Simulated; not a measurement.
Input

```yaml
crystal:
  lattice:
    - [-1.2100684007, 1.2100667873, 1.7112594631]
    - [1.2100667873, -1.2100684007, 1.7112594631]
    - [1.2100696509, 1.2100696509, -1.7112624179]
  atoms:
    - { symbol: C, position: [2.216e-07, 0.9999997784, 0.0] }
    - { symbol: C, position: [0.7499997784, 0.2500002216, 0.5] }
hamiltonian:
  xc: pbe
  pseudopotentials:
    kind: paw
    paw:
      C: "pseudopotentials/C.paw"
basis:
  ecutwfc: 420
  fft_grid_basis: typed
kpoints:
  mp_grid: { grid: [17, 17, 20], shift: [0, 0, 0] }
magnetization:
  spin_polarized: false
scf:
  occupations: { method: fermi_dirac, width: 0.1 }
  lower_state_search: "off"
output:
  stress: true
```

Output

```
Warning: the atoms were moved onto the symmetric positions of the space group found under crystal.symmetry.tolerance 1.0e-5 (fractional; no operation is sought that the atoms, as they stand in a round, miss by more than twice it, and no atom is moved by as much as it), and the run uses the moved positions. Before a round's move an operation carried an atom to 1.52e-6 Å from where it should land, the largest such distance. Atom 0 (counting from 0) moved farthest, by 7.58e-7 Å; the longest move in fractions of the cell, of whichever atom, is 0.03 of the tolerance, in 1 round. To run the atoms as typed, lower crystal.symmetry.tolerance until the operations that they miss are no longer found, or set crystal.symmetry.detect: false (a key that needs symmetry detection or time reversal refuses this as the deck is read). The positions used, in the order of the run's atom list: position: [4.0141420765973327e-19, 1.0, 0.0]; position: [0.75, 0.25, 0.5]; The lattice was moved too: crystal.lattice, of which some number shows no typed digit to judge by, misses the space group found at crystal.symmetry.tolerance 1.0e-5 by more than rounding, which is why this is a warning: the operation that it misses by the most changes a squared length by the fraction 4.79e-6, and from 1e-6 on that is taken for a strain and not for rounding. The run uses the lattice that is a stretch of the typed one, with no rotation, onto the one that keeps every operation to a double's rounding (on a very oblique basis the stretch itself rounds by more); the deck's lattice vector that moved farthest moved by 3.58e-6 Å. To run the lattice as typed, set crystal.symmetry.tolerance under 3.96e-6, the least fraction by which an operation that the lattice misses changes a squared length (the same key also sets how far an atom may lie from its image, so lowering it can lose operations that the atoms keep only within it), or set crystal.symmetry.detect: false, as for the atoms. crystal.lattice made exact, in Å and degrees: [[-1.2100675777932954, 1.2100688604088314, 1.7112594631001399], [1.2100688604088314, -1.2100675777932954, 1.7112594631001399], [1.2100675777931253, 1.2100675777931253, -1.7112603700650575]]. Pasted over the deck's crystal.lattice, beside positions in fractional coordinates, it runs the same cell (given as lengths and angles, that cell in the form's own orientation, a rigid turn of the misfit's size from the one run here, for which a checkpoint.post_process_only pass over this run's state can be refused: where this run relaxes nothing, give such a pass this deck's own crystal.lattice, as typed; behind a relaxation, as crystal.lattice, the state's own cell, identity.cell in its checkpoint.json), and a matrix so pasted ends this notice, except on a very skew basis of the lattice, where the rounding of the pasted numbers themselves can read as a misfit: the cell is then moved again, and that move is told again. The lattice as run is in this notice's lattice.as_run_ang field (Run.prep()["deck_notices"] in Python, the deck_notice line of an events file, deck_notices of dft run --dry-run=json, or deck_notices in record.json in the deck's checkpoint.write directory).
Warning: 32 symmetry operations that the atoms keep within the bar at which the run's group was sought (crystal.symmetry.tolerance 1.0e-5, or twice it) were not taken beside the 16 unitary ones that the detection took (of a slab, those that keep its plane). If the more symmetric cell is meant, write the vectors of crystal.lattice to more decimals, or, with the positions in fractional coordinates, give it by lengths and angles (which lays the cell in the standard orientation, to which the deck's other Cartesian keys then refer), with the lengths that are meant to be equal typed equal, the angles likewise, and each angle that the symmetry fixes typed at its exact value (of a frozen-density pass: in the run whose state it reads). The detection then takes those 32 too, where the atoms keep them as a group. The lattice (crystal.lattice as typed, or as saved on a frozen-density pass laid at its state's geometry) misses each of them by more than the tolerance, the farthest off changing a squared length by the fraction 4.3e-5. The run does not impose them: its cell is that one, or, where this deck is also told that its lattice was moved onto its group, that cell laid onto the operations that were taken. If the cell is strained on purpose, what lies past the tolerance is rightly left out.
Warning: crystal.symmetry: narrowed to the stabiliser of the k-point mesh — unitary ops 16 → 4; excluded 12 operations that carry a point of the 17×17×20 mesh (shift [0, 0, 0]) off the mesh (the run samples exactly the mesh kpoints.mp_grid names, as under crystal.symmetry.detect: false, and its converged state has the mesh's symmetry, not the crystal's; ε∞, the Born charges and the force constants of a linear response (`dielectric:` by the response, `phonons.method: dfpt`) are averaged over those of the crystal's operations that the state keeps within a tolerance, where `mesh_tensors`, `unaveraged_element` or `gamma_mean_max_change_ev_ang2` stands beside them; a row that `dielectric.field_direction` solves alone is averaged likewise, with nothing beside; a Γ-centred mesh of equal divisions is mapped onto itself by every operation and keeps the whole group, as does a half-shifted one under kpoints.further_shifts: images)
Engine: dft, x86_64-unknown-linux-gnu
Pseudopotentials: kind: paw
Pseudopotential: C, paw, valence charge 4, recommended cutoff 420 eV (normal) 
Functional definition: PBE
  parameter kappa = 0.804
  parameter beta = 0.06672455060314922
  exchange = pbe_x(kappa = kappa, mu = beta*pi^2/3)
  correlation = pbe_c(beta = beta)
Crystal: 2 atoms, lattice volume = 10.023 Å³
Basis set: ecut = 420 eV, 181 PW (Γ)
Bands: 8, of which v1, the nominal top of the filled ones, is band 4 counted from 1 (3 counted from 0)
Symmetry: 4 space group operations
k-points: 1539 of 5780
Non-local potential: C, projectors of the file, l = 0: 2, l = 1: 2, l = 2: 1
PAW form: soft (Blöchl's): semilocal exchange-correlation on the pseudo side does not see the compensation charge
PAW one-centre angular grid: C, 110 points (default); XC on 64 Gauss nodes
Initial density: superposition of atomic densities (neutral atoms: chi_scale 0, normalization atom), corrected by the library's trained network
Initial wavefunctions: pseudopotential atomic-orbital guess
Functional: x = pbe(κ = 0.804, μ = 0.2195149727645171), c = pbe(β = 0.06672455060314922)
SCF iter   1: F=—  HF=-501.345782 eV  |F-HF|=—  |Δ(HF+E_count)|=         —  Δρ=5.93e-3  dr2=1.79e-3  ethr=1.77e-3  ⟨swp⟩=4.6  Hψ=79803  notcnv=0
SCF iter   2: F=—  HF=-501.345533 eV  |F-HF|=—  |Δ(HF+E_count)|=   2.49e-4  Δρ=2.26e-3  dr2=2.06e-4  ethr=2.23e-5  ⟨swp⟩=1.2  Hψ=25318  notcnv=0
SCF iter   3: F=—  HF=-501.345583 eV  |F-HF|=—  |Δ(HF+E_count)|=   5.03e-5  Δρ=3.02e-4  dr2=1.50e-6  ethr=2.57e-6  ⟨swp⟩=2.1  Hψ=18512  notcnv=0
SCF iter   4: F=—  HF=-501.345588 eV  |F-HF|=—  |Δ(HF+E_count)|=   4.94e-6  Δρ=3.16e-5  dr2=7.02e-8  ethr=1.87e-8  ⟨swp⟩=2.5  Hψ=18019  notcnv=0
iter 5 did not close the SCF: its close was put off for the readings that it lacked (scf_convergence_deferred on its scf_iter line)
SCF iter   5: F=-501.345588 eV  HF=-501.345588 eV  |F-HF|=3.34e-10  |Δ(HF+E_count)|=   2.58e-8  Δρ=4.70e-6  dr2=1.29e-9  ethr=8.77e-10  ⟨swp⟩=2.2  Hψ=18468  notcnv=0
SCF iter   6: F=-501.345588 eV  HF=-501.345588 eV  |F-HF|=3.41e-13  |Δ(HF+E_count)|=  2.13e-10  Δρ=9.03e-8  dr2=2.29e-13  ethr=1.61e-11  ⟨swp⟩=1.0  Hψ=37018  notcnv=0
SCF 1 converged in 6 iterations: F = -501.345588 eV  dr2 = 2.29e-13
SCF converged after 6 iterations
Free energy (F): -501.345588 eV
Harris-Foulkes:  -501.345588 eV  (|F-HF|=3.41e-13)
Internal energy: -501.345588 eV  (E = F + TS)
E sigma→0 (E₀):  -501.345588 eV
Fermi energy:    17.847307 eV
--- Per-component energies (eV) ---
  E_band       = 47.065397
  E_kinetic    = 193.524464
  E_local      = -113.427335  (includes V_loc(G=0)·N_el)
  E_nonlocal   = 55.044534
  E_hartree    = 25.096394
  E_xc         = -99.717799
  E_vxc        = -123.955443  (∫ρ·V_xc dr)
  E_paw        = -199.246809  (= ΣΔE_a)
  E_vpaw       = -14.313634  (= ΣTr[D̂ρ^β])
  E_aug_tail   = 0.000020  (compensation charges beyond the density's cutoff)
  E_ewald      = -362.619057
  E_smearing   = -0.000000  (= −TS)
  E_closure    = 0.000000  (closes the sum)
  Σ components = -501.345588   (vs F -501.345588, Δ=0.00e0)
--- Stress (GPa, compression-positive) ---
       69.922674       0.000247      -0.000329
        0.000247      69.922674      -0.000329
       -0.000329      -0.000329      69.944177
  P = ⅓ Tr σ = 69.9298 GPa (699.298 kbar)
```

Command:

```sh
dft run input.yaml --threads 1 --pin off --max-ram 3584MiB --backend cpu --events-out ev --progress --plain --runs-dir out
```

On 1 thread of Intel(R) Xeon(R) Platinum 8259CL CPU @ 2.50GHz (Skylake/Cascade Lake) (shared host) this took about 16 s of wall time and 14 s of CPU time.
